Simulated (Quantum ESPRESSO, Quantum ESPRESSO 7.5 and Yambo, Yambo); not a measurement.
**LiF (Griceite): Bethe-Salpeter spectra with Yambo**

Aim: the absorption spectrum of LiF (Griceite) with electron-hole interaction, and what each part of the kernel does.

Method: PBE and many-body steps on it, plane waves, in Quantum ESPRESSO 7.5 and Yambo 5.3.0.

## Step 1: Starting point

Symmetry: Fm-3m, No. 225, cubic system. The conventional cell has a = 4.028 Å, b = 4.028 Å, c = 4.028 Å, α = 90.00°, β = 90.00°, γ = 90.00°. Nearest to Li lie 6 F at 2.01 Å. Nearest to F lie 6 Li at 2.01 Å. Farther neighbours and most contacts between anions are not listed.

The cell and positions come from the Crystallography Open Database and are kept as given unless a step says otherwise.

## Step 2: Empty states on the mesh, 4×4×4 mesh, 42 bands

This step: Quantum ESPRESSO 7.5; DFT, PBE, plane waves, norm-conserving pseudopotentials.

The sums over transitions need many empty states on a uniform mesh; this step solves for them.

pw.in reads:

```
&control
  calculation = 'nscf'
  prefix = 'x'
  outdir = 'o'
  pseudo_dir = 'pseudo'
/
&system
  ibrav = 0
  nat = 2
  ntyp = 2
  ecutwfc = 72.0
  nbnd = 42
  force_symmorphic = .true.
/
&electrons
  conv_thr = 1e-9
  electron_maxstep = 80
  diago_full_acc = .true.
  diago_thr_init = 5e-6
/
ATOMIC_SPECIES
  Li 6.94 Li.upf
  F 18.998 F.upf
CELL_PARAMETERS angstrom
  0.0000000000 2.0140000000 2.0140000000
  2.0140000000 0.0000000000 2.0140000000
  2.0140000000 2.0140000000 -0.0000000000
ATOMIC_POSITIONS crystal
  Li 0.0000000000 0.0000000000 0.0000000000
  F 0.5000000000 0.5000000000 0.5000000000
K_POINTS automatic
  4 4 4 0 0 0
```

Launch:

```console
$ OMP_NUM_THREADS=1 mpirun -n 4 pw.x -nk 4 -in pw.in > pw.out
```

Output:

```text
Program PWSCF v.7.5 starts

     This program is part of the open-source Quantum ESPRESSO suite
     for quantum simulation of materials; please cite
         "P. Giannozzi et al., J. Phys.:Condens. Matter 21 395502 (2009);
         "P. Giannozzi et al., J. Phys.:Condens. Matter 29 465901 (2017);
         "P. Giannozzi et al., J. Chem. Phys. 152 154105 (2020);
     in publications or presentations arising from this work. More details at

     Atomic positions and unit cell read from directory:
     o/x.save/

     Message from routine setup:
[...]
94.3996  94.3996

          k =-0.3536-0.3536 0.3536 (  1158 PWs)   bands (ev):

[...]
67.0240  69.6217  72.0293  72.0293  72.9688  72.9688  76.4156  76.7415
    76.8309  76.8309  78.3729  88.4937  88.4937  91.7907  92.3781  92.3781
    93.8266  99.0008

          k = 0.3536 0.0000 0.0000 (  1118 PWs)   bands (ev):

     [... further k-points ...]

     highest occupied, lowest unoccupied level (ev):     0.9065   10.0211

     XML data file, pseudopotentials, collected wavefunctions

=------------------------------------------------------------------------------=
   JOB DONE.
=------------------------------------------------------------------------------=
```

Elapsed: 1.3 s, on 4 MPI ranks of Arm Neoverse V1, shared host; peak memory 0.05 GiB; 4.8 s of CPU time.

This step gave:

- gap: 9.115 eV
- k of the valence top: 0, 0, 0
- k of the conduction bottom: 0, 0, 0
- least direct gap: 9.115 eV
- k points computed: 8
- lowest point of the top converged band, above the valence top: 91.2249 eV

On this mesh the gap is 9.115 eV.

The density comes from a self-consistent run that is not shown.

## Step 3: Conversion and set-up

This step: Yambo 5.3.0; conversion and set-up on PBE, plane waves, norm-conserving pseudopotentials.

The states are converted to the many-body program's format and the q mesh is built.

Launch:

```console
$ (cd o/x.save; p2y > p2y.log; mv SAVE ../..); yambo > setup.log
```

Output:

```text
 Yambo, version 5.3.0

 [02] CORE Variables Setup
 =========================

  [02.01] Unit cells
  ==================

  Cell kind             :  FCC
  Atoms in the cell     :  Li  F
  number of Li atoms    :  1
  number of F  atoms    :  1

  List of atomic masses
  Mass of Li    :  6.940000
  Mass of F     :  18.99800

  List of atomic coordinates    : [cc]
  Li1       :  0.000000  0.000000  0.000000  order 1
  F1       :  3.805908  3.805908  3.805908  order 2

  Alat factors          :  3.805908  3.805908  3.805908 [a.u.]
  Direct lattice volume :  110.2567 [a.u.]
[...]
==========================================

 IBZ Q-points                                      :   8
 BZ  Q-points                                      :   64

 K/Q-points units:
 rlu = crystal or reduced units; cc = cartesian coordinates; iku = interal k-units

 Q [1]          [rlu]:  0.000000  0.000000  0.000000
 Q [2]          [rlu]: -0.89471E-17 -0.89471E-17  0.25000
 Q [3]          [rlu]:  0.17894E-16  0.17894E-16 -0.50000
[...]
Q [7]          [rlu]: -0.22113E-17 -0.50000     -0.50000
 Q [8]          [rlu]:  0.250000 -0.500000 -0.250000

  [03.01] X indexes
  =================

   [03.01.01] Sigma indexes
   ========================

 [06] Game Over & Game summary
```

## Step 4: Screening and self-energy, 4×4×4 mesh, 42 bands, screening to 163.3 eV

Now the one-shot GW correction: screening in the RPA, then the self-energy of the levels asked for.

This step: G0W0 on PBE, plane waves, norm-conserving pseudopotentials.

gw1.in reads:

```
HF_and_locXC
gw0
dyson
ppa
em1d
rim_cut
RandQpts= 1000000
RandGvec= 1 RL
EXXRLvcs= 72 Ry
VXCRLvcs= 288 Ry
Chimod= "HARTREE"
% BndsRnXp
 1 | 42 |
%
NGsBlkXp= 12 Ry
% LongDrXp
 1 | 1 | 1 |
%
% GbndRnge
 1 | 42 |
%
DysSolver= "n"
ExtendOut
PPAPntXp= 27.21138 eV
% QPkrange
 1 | 1 | 4 | 7 |
%
```

Launch:

```console
$ OMP_NUM_THREADS=1 mpirun -n 4 yambo -F gw1.in -J gw1 -C gw1 > gw1.log
```

Output:

```text
 Yambo, version 5.3.0

 [02] CORE Variables Setup
 =========================

  [... cell, symmetries and grids as in the set-up ...]

  [02.05] Energies & Occupations
  ==============================

  [X] === General ===
  [X] Electronic Temperature                        :  0.000000  0.000000 [eV K]
  [X] Bosonic    Temperature                        :  0.000000  0.000000 [eV K]
  [X] Finite Temperature mode                       : no
  [X] El. density                                   :  0.61206E+24 [cm-3]
[...]
Sx RL components                                 :  1211

   QP @ state[ 1 ] K range                          :  1  1
   QP @ state[ 1 ] b range                          :   4   7
   GF energies kind                                 : Perdew, Burke & Ernzerhof(X)+Perdew, Burke & Ernzerhof(C)
   GF WF`s kind                                     : Perdew, Burke & Ernzerhof(X)+Perdew, Burke & Ernzerhof(C)
   Xs energies kind                                 : Perdew, Burke & Ernzerhof(X)+Perdew, Burke & Ernzerhof(C)
   Xs WF`s kind                                     : Perdew, Burke & Ernzerhof(X)+Perdew, Burke & Ernzerhof(C)

 [11] Game Over & Game summary
```

Numbers from this step:

```
G0W0 gap on the points computed              : 13.18 eV
starting gap on the mesh                     : 9.115 eV
k of the valence top                         : 0, 0, 0
k of the conduction bottom                   : 0, 0, 0
least direct G0W0 gap on the computed points : 13.18 eV
```

The gap on the mesh goes from 9.11 eV to 13.18 eV, a correction of +4.06 eV.

The gap opens by 4.064 eV; the next steps shift the empty bands rigidly by 4.064 eV.

## Step 5: Empty states on the mesh, 4×4×4 mesh, 13 bands

This step: Quantum ESPRESSO 7.5; DFT, PBE, plane waves, norm-conserving pseudopotentials.

pw.in: that of step 2 with these lines changed.

```diff
@@ -11,3 +11,3 @@
   ecutwfc = 72.0
-  nbnd = 42
+  nbnd = 13
   force_symmorphic = .true.
```

Launch:

```console
$ OMP_NUM_THREADS=1 mpirun -n 4 pw.x -nk 4 -in pw.in > pw.out
```

Output:

```text
[banner, memory and clock lines left out]
Program PWSCF v.7.5 starts

     Atomic positions and unit cell read from directory:
     o/x.save/

     Message from routine setup:
     using ibrav=0 with symmetry is DISCOURAGED, use correct ibrav instead

     G-vector sticks info

     bravais-lattice index     =            0
     lattice parameter (alat)  =       5.3824  a.u.
     unit-cell volume          =     110.2567 (a.u.)^3
     number of atoms/cell      =            2
     number of atomic types    =            2
     number of electrons       =        10.00
[...]
24.8974  25.3125  25.3125  25.3125  28.2845

          k = 0.1768 0.1768-0.1768 (  1131 PWs)   bands (ev):

   -39.9086 -18.7808  -0.4525   0.7900   0.7900  11.2836  18.8900  21.5015
    21.5015  27.9954  28.5090  28.5090  36.2103

          k =-0.3536-0.3536 0.3536 (  1158 PWs)   bands (ev):

   -39.8795 -18.5575  -1.5951   0.6800   0.6800  11.7350  17.6509  19.8492
    19.8492  31.4748  31.9975  31.9975  34.4566

          k = 0.3536 0.0000 0.0000 (  1118 PWs)   bands (ev):

     [... further k-points ...]

     highest occupied, lowest unoccupied level (ev):     0.9065   10.0211

     XML data file, pseudopotentials, collected wavefunctions
```

It took 0.89 s on 4 MPI ranks; peak memory 0.05 GiB; 3.2 s of CPU time.

Numbers from this step:

| Item | Value |
| --- | --- |
| gap | 9.115 eV |
| k of the valence top | 0, 0, 0 |
| k of the conduction bottom | 0, 0, 0 |
| least direct gap | 9.115 eV |
| k points computed | 8 |
| lowest point of the top converged band, above the valence top | 27.38 eV |

On this mesh the gap is 9.115 eV.

## Step 6: Conversion and set-up

This step: Yambo 5.3.0; conversion and set-up on PBE, plane waves, norm-conserving pseudopotentials.

Launch:

```console
$ (cd o/x.save; p2y > p2y.log; mv SAVE ../..); yambo > setup.log
```

Output:

```text
 Yambo, version 5.3.0

 [02] CORE Variables Setup
 =========================

  [02.01] Unit cells
  ==================

  Cell kind             :  FCC
  Atoms in the cell     :  Li  F
  number of Li atoms    :  1
  number of F  atoms    :  1

  List of atomic masses
  Mass of Li    :  6.940000
  Mass of F     :  18.99800

  List of atomic coordinates    : [cc]
  Li1       :  0.000000  0.000000  0.000000  order 1
  F1       :  3.805908  3.805908  3.805908  order 2

  Alat factors          :  3.805908  3.805908  3.805908 [a.u.]
  Direct lattice volume :  110.2567 [a.u.]
[...]
==========================================

 IBZ Q-points                                      :   8
 BZ  Q-points                                      :   64

 K/Q-points units:
 rlu = crystal or reduced units; cc = cartesian coordinates; iku = interal k-units

 Q [1]          [rlu]:  0.000000  0.000000  0.000000
 Q [2]          [rlu]: -0.89471E-17 -0.89471E-17  0.25000
 Q [3]          [rlu]:  0.17894E-16  0.17894E-16 -0.50000
[...]
Q [7]          [rlu]: -0.22113E-17 -0.50000     -0.50000
 Q [8]          [rlu]:  0.250000 -0.500000 -0.250000

  [03.01] X indexes
  =================

   [03.01.01] Sigma indexes
   ========================

 [06] Game Over & Game summary
```

Hardware: 1 MPI rank.

(Continued in part 2 of 4.)

[Paths, hosts, dates, memory and timing lines, banners, echoed tables and standing remarks are left out of the program output.]

[Logs are printed without paths, hosts, clocks, repeated set-up lines and the standing remarks that a program may print on its own settings, such as how far it seeks lower states.]

[Runs of the session that timed out or met a known fault of the program may be left out.]

[Hosts, paths, dates, database ids (printed as entryN), source tags and the programs' standing remarks are cut or masked in the printed files.]
